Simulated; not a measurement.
Theory: DFT PBE, scalar-relativistic, plane waves, PAW. Settings: cutoff 420 eV, Γ-centred meshes spaced at most about 0.3 Å⁻¹, and about 0.25 Å⁻¹ or finer for metals (2π included), Gaussian smearing. No spin polarisation.

All energies are static (0 K, no zero-point motion).

Two forms of Si2Sb2Te were relaxed alike.

A.

```
Si Sb Te
1.0
     3.08197   -4.13952    0.00000
     3.08197    4.13952    0.00000
     0.00000    0.00000   11.98778
Si Sb Te
4 4 2
Cartesian
  1.8946 0.0000 7.1794
  4.2693 0.0000 7.1794
  1.8946 0.0000 4.8084
  4.2693 0.0000 4.8084
  1.5410 2.0698 8.7916
  1.5410 -2.0698 3.1962
  1.5410 2.0698 3.1962
  1.5410 -2.0698 8.7916
  1.5410 2.0698 0.0000
  1.5410 -2.0698 0.0000
```

B.

```
Si Sb Te
1.0
     6.14975   -3.62193    0.00000
     6.14975    3.62193    0.00000
     0.00000    0.00000    6.86526
Si Sb Te
4 4 2
Direct
  0.68094 0.98076 0.71282
  0.01924 0.31906 0.71282
  0.98076 0.68094 0.21282
  0.31906 0.01924 0.21282
  0.04484 0.65691 0.83055
  0.34309 0.95516 0.83055
  0.95516 0.34309 0.33055
  0.65691 0.04484 0.33055
  0.68755 0.31245 0.85167
  0.31245 0.68755 0.35167
```

Question: Which form is favoured at zero pressure, and by what margin per atom?

Answer: B is lower, by 127 meV/atom. A has space group Cmmm (No. 65), 30.6 Å³/atom and no gap on its mesh; B has space group Cmc2_1 (No. 36), 30.6 Å³/atom and no gap. Counting all near atoms (for each partner element, those within 1.25 times its shortest distance or 1.15 times the sum of covalent radii, where it is the nearest in units of that sum or under 1.3), A has Si 4, Sb 5, Te 4 and B has Si 4, Sb 3, Te 2. A holds Si–Si units of three or more atoms (shortest 2.37 Å); in B the shortest Si–Si distance is 4.06 Å. Even the lower one lies +0.13 eV/atom against the reference forms of the elements (uncorrected), so neither is stable at this level. Both come from invented guesses.

These runs have no spin–orbit coupling, which can matter for Sb and Te. Cells relaxed within their symmetry can be saddle points.
